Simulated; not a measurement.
The calculation used DFT PBE, scalar-relativistic, plane waves, PAW. Several structures of ReP4Au3 were relaxed, and the powder pattern of one of them was computed from 10° to 70° in 2θ (λ = 1.5406 Å; lines under 1 % are left out).

Cu Kα1 powder pattern (kinematic, no thermal factors).
```json
{"2θ (°)": "15.28", "relative intensity": "100"}
{"2θ (°)": "26.62", "relative intensity": "42"}
{"2θ (°)": "30.83", "relative intensity": "52"}
{"2θ (°)": "34.58", "relative intensity": "50"}
{"2θ (°)": "44.16", "relative intensity": "73"}
{"2θ (°)": "46.99", "relative intensity": "29"}
{"2θ (°)": "52.31", "relative intensity": "20"}
{"2θ (°)": "54.83", "relative intensity": "15"}
{"2θ (°)": "57.27", "relative intensity": "15"}
{"2θ (°)": "64.23", "relative intensity": "12"}
{"2θ (°)": "66.46", "relative intensity": "16"}
```

Question: Which structure gives it?
A.

```
Re P Au
1.0
     3.79419    0.00000    0.00000
     0.00000    3.79419    0.00000
     0.00000    0.00000   11.63144
Re P Au
1 4 3
Direct
  0.00000 0.00000 0.00000
  0.00000 0.50000 0.62863
  0.50000 0.00000 0.37137
  0.00000 0.50000 0.10883
  0.50000 0.00000 0.89117
  0.50000 0.50000 0.75573
  0.00000 0.00000 0.50000
  0.50000 0.50000 0.24427
```

B.

```
Re P Au
1.0
     3.20834    0.00000    0.00000
    -1.60417    2.77850    0.00000
     0.00000    0.00000   15.19425
Re P Au
1 4 3
Cartesian
  0.0000 0.0000 0.0000
  0.0000 1.8523 1.5689
  0.0000 1.8523 9.5027
  0.0000 1.8523 5.6915
  0.0000 1.8523 13.6253
  0.0000 0.0000 7.5971
  1.6042 0.9262 3.9085
  1.6042 0.9262 11.2858
```

C.

```
Re P Au
1.0
     5.79593    0.00000    0.00000
     0.00000    5.79593    0.00000
     0.00000    0.00000    5.79593
Re P Au
1 4 3
Direct
  0.00000 0.00000 0.00000
  0.23325 0.23325 0.23325
  0.23325 0.76675 0.76675
  0.76675 0.23325 0.76675
  0.76675 0.76675 0.23325
  0.00000 0.00000 0.50000
  0.00000 0.50000 0.00000
  0.50000 0.00000 0.00000
```

Answer: C. Its strongest line, at 2θ = 15.28°, has d = λ/(2 sin θ) = 5.796 Å and is the (1 0 0) reflection of the conventional P-43m cell with a = 5.796 Å. The others have their strongest lines at 28.1° (A); 34.3° (B).

The cells needn't be stable.
